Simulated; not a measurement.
The calculation used DFT PBE, scalar-relativistic, plane waves, PAW. Settings: cutoff 420 eV, Γ-centred meshes spaced at most about 0.3 Å⁻¹, and about 0.25 Å⁻¹ or finer for metals (2π included), Gaussian smearing. No spin polarisation.

These are static total energies at zero pressure.

Compare these two cells of Ge3N, each relaxed at this level.

A.

```
Ge N
1.0
     3.81768    0.00000    0.00000
     0.00000    3.81768    0.00000
     0.00000    0.00000    4.92527
Ge N
3 1
Direct
  0.00000 0.50000 0.19409
  0.50000 0.00000 0.80591
  0.50000 0.50000 0.50000
  0.00000 0.00000 0.00000
```

B.

```
Ge N
1.0
     2.64190    1.52530    2.75864
    -2.64190    1.52530    2.75864
     0.00000   -3.05061    2.75864
Ge N
3 1
Direct
  0.50000 0.18494 0.81506
  0.18494 0.81506 0.50000
  0.81506 0.50000 0.18494
  0.00000 0.00000 0.00000
```

**Question.** Which is lower in energy, and by how much?

**Answer.** A is lower, by 0.33 eV/atom. A has space group P-4m2 (No. 115), 17.9 Å³/atom and no gap on its mesh; B has space group R32 (No. 155), 16.7 Å³/atom and no gap. Counting Ge atoms around N (those within 1.25 times the shortest such distance or 1.15 times the sum of covalent radii, 1.27 where that leaves under three; the shortest distance is added where it exceeds 1.18 times the sum of covalent radii), A has N 4 and B has N 6 from 2.3 Å. A holds Ge–Ge nets (shortest 2.43 Å); in B the shortest Ge–Ge distance is 2.76 Å, near bonding range too. The lower one is the more open, so pressure narrows the difference. Even the lower one lies +0.41 eV/atom against the reference forms of the elements (uncorrected), so neither is stable at this level. Both come from invented guesses.

In P-4m2, R32 an odd number of electrons in the primitive cell allows no gap without spin; a larger cell or a magnetic state could open one. Cells relaxed within their symmetry can be saddle points.
